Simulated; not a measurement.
LuPt3: the change of energy above zero pressure cell and pressure with volume per atom

All results are calculated. Plane-wave density functional theory, PAW datasets, Gaussian smearing 0.05 eV: one cell with all forces under 0.002 eV/angstrom; stress (xx yy zz yz xz xy) and pressure positive in compression; spin moments; energy counted from the lowest of this functional's runs near zero pressure.

Cell of the first row (space group Pm-3m, No. 221):
```
LuPt3
1.0
      4.0270     0.0000     0.0000
      0.0000     4.0270     0.0000
      0.0000     0.0000     4.0270
Lu Pt
1 3
Direct
  0.00000 0.00000 0.00000
  0.00000 0.50000 0.50000
  0.50000 0.50000 0.00000
  0.50000 0.00000 0.50000
```

Settings of every row: functional RPBE; exact exchange fraction 0; fraction rule fixed; exchange screening 0 Å⁻¹; dispersion none; spin treatment none; moment partition spheres; spin axis none; wave cutoff 420 eV; k mesh 8x8x8; SCF start atoms; lower state search light; symmetry use detected.

Atom first moment, atom hubbard u: 0 on all atoms.

Limits: no spin-orbit coupling, which matters for these elements.

Limits of some rows: cell under large stress (row 1).

| row | volume per atom (Å³) | energy above zero pressure cell (meV per atom) | pressure (GPa) |
| --- | --- | --- | --- |
| 1 | 16.326 | 42.28 | 12.96 |
| 2 | 16.746 | ? | ? |
| 3 | 17.095 | 3.69 | 3.5 |
| 4 | 17.443 | 0 | -0.04 |
| 5 | 17.737 | 2.53 | -2.7 |
| 6 | 17.792 | 3.54 | -3.18 |
| 7 | 18.141 | 13.54 | -5.96 |

Question: what energy above zero pressure cell and pressure should row 2 give?

Worked fit of energy above zero pressure cell. Take u = (V_r/V)^(2/3) − 1 with V_r = 17.59 Å³ an atom, which is twice the finite (Eulerian) strain; such expansions in the strain, on which the Birch-Murnaghan equation of state is built, carry the rest volume and the bulk modulus. The shown rows have u = 0.05097, 0.01921, 0.00561, -0.00553, -0.00758, -0.02035. Least squares give energy above zero pressure cell = 0.652 − 230.02 × u + 20021.5 × u² + 10101 × u³ meV per atom; a parabola predicts inner rows, each left out in turn, worse (root mean square 0.14 against 0.013 meV per atom). The rows lie off it by 0.00, 0.00, 0.01, 0.00, 0.00, 0.00. Its lowest point lies at u = 0.0057, or V = 17.44 Å³ an atom, and the curvature there gives the bulk modulus at fixed shape and fractions, B = (4/9)(1 + u)² E″(u)/V = 167 GPa. The withheld row has u = 0.03332, so the fit gives 0.652 − 230.02 × (0.03332) + 20021.5 × (0.03332)² + 10101 × (0.03332)³ = 15.59 meV per atom.

The calculation gave 15.61 meV per atom. The fit lies 0.02 meV per atom (0.047 % of the column's range) below it; its largest miss of a shown row is 0.01 meV per atom.

Worked fit of pressure. Take u = (V_r/V)^(2/3) − 1 with V_r = 17.59 Å³ an atom, which is twice the finite (Eulerian) strain; such expansions in the strain, on which the Birch-Murnaghan equation of state is built, carry the rest volume and the bulk modulus. The shown rows have u = 0.05097, 0.01921, 0.00561, -0.00553, -0.00758, -0.02035. Least squares give pressure = −1.409 + 240.05 × u + 820.6 × u² GPa; a straight line predicts inner rows, each left out in turn, worse (root mean square 0.42 against 0.0093 GPa). The rows lie off it by 0.00, -0.01, 0.00, 0.01, 0.00, -0.01. The pressure vanishes at u = 0.0058, or V = 17.44 Å³ an atom, and there the bulk modulus at fixed shape and fractions is B = −V dP/dV = (2/3)(1 + u) dP/du = 167 GPa. The withheld row has u = 0.03332, so the fit gives −1.409 + 240.05 × (0.03332) + 820.6 × (0.03332)² = 7.50 GPa.

The calculation gave 7.49 GPa. The fit lies 0.01 GPa (0.053 % of the column's range) above it, one unit of the last digit.

Cost: 7 timed runs behind this (RPBE single point; inputs of 4 atoms) needed 1 to 1.1 s of wall time each (median 1.1 s), on 4 threads of Intel Xeon 6975P-C (Granite Rapids). Launch command: `dft run input.yaml --threads 4 --pin off --max-ram 6144MiB --backend cpu --events-out ev --progress --plain --runs-dir out`. The hosts were shared, so the times are rough. The program was a development build.
